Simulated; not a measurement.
Put SnH2 in I4_1/amd (No. 141): Sn on 4a; H on 8e.

Method: DFT PBE, scalar-relativistic, plane waves, PAW. Cutoff 420 eV, Γ-centred mesh, Gaussian smearing, no spin polarisation.

Energies over the elements count from the elements' standard structures at the same level (H₂ as a molecule), with no fitted energy shifts. The references include grey tin.

Question: Predict the relaxed structure.

Answer:

Space group I4_1/amd:1 (No. 141). a = 4.976 Å, b = 4.976 Å, c = 6.892 Å, α = 90.00°, β = 90.00°, γ = 90.00°
| atom | site | symmetry | x | y | z |
| --- | --- | --- | --- | --- | --- |
| Sn | 4a | -4m2 | 0.0000 | 0.5000 | 0.2500 |
| H | 8e | 2mm. | 0.0000 | 0.0000 | 0.4447 |

Sn has 4 H at 2.83 Å, 4 Sn at 3.03 Å, 2 H at 3.06 Å and 4 H at 3.26 Å; H is surrounded by 1 H at 0.76 Å, 2 H at 2.67 Å, 2 Sn at 2.83 Å, 4 H at 3.03 Å, 1 Sn at 3.06 Å and 2 Sn at 3.26 Å. Another local minimum with the same sites may exist.

Question: Where does its energy lie, and is it a metal?

Answer: The formation energy is +0.13 eV/atom and the gap on the 10×10×10 mesh of the 6-atom cell is 0.04 eV. It can't be a ground state, since the elements alone are lower.

The last run used Gaussian smearing of 0.01 eV. With hydrogen, zero-point motion can shift formation energies by some tens of meV/atom. Small gaps are read on the mesh alone, and bands can cross between its points. A later test with randomly moved atoms came back to the same energy, though modes that don't fit the test's cell weren't probed.

Cost: of two of the runs behind this (PBE cell relaxation; inputs of 6 atoms), the shorter needed 13 s of wall time and the longer 45 s, on one thread of Arm Neoverse V1. Launch command: `dft run input.yaml --threads 1 --pin off --max-ram 2560MiB --backend cpu --events-out ev --progress --plain --runs-dir out`. The hosts were shared with other jobs. The program was a development build.
